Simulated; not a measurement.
The numbers come from plane-wave PAW DFT: r2SCAN, no spin polarisation, 500 eV, 5×5×3 Γ-centred k points, fermi-dirac occupations (width 0.1 eV). Nothing was relaxed.

Computed maps in the lattice plane spanned by a (left to right, 4.01 Å, 12 points from zero) and c (bottom to top, 5.59 Å, 17 points from zero), 91° apart, at height 0.010 along b. The fields are smooth PAW ones with compensation charges, not the true ones near nuclei.

Valence density. Digits on a logarithmic scale: 0 up to 0.03 e/Å³, each further digit a factor of 1.6, 9 from 1.3 e/Å³ up:
```
999865445799
998765555679
776666665567
666666765556
776666665566
998766655679
999865555699
999865445799
999865445799
999765555689
987655555568
666555655556
666555655556
887655555567
999755445689
999864445799
999864445799
```

Task: The cell is BiIr. Which atoms lie within 0.2 Å of this plane, and where (fractions of a and c)?

Result: Ir at (0.02, 0.01), Ir at (0.02, 0.51). The whole cell:
```
CELL_PARAMETERS angstrom
4.00780 -0.12189 -0.02555
-2.10946 3.50502 -0.10469
-0.03561 -0.18906 5.58700
ATOMIC_POSITIONS crystal
Bi 0.30840 0.66779 0.25148
Bi 0.65162 0.31653 0.75400
Ir 0.01608 0.00956 0.00814
Ir 0.01569 0.99869 0.50914
```

Origin: a cell with some sites substituted, so it need not be a known compound. Caveats: the k mesh is coarse if the cell is a metal; atoms or cell far from equilibrium.

Run time: the run behind this (4 atoms in its input) needed 73 s (wall time) on 2 threads (processor not recorded). The program was a development build.
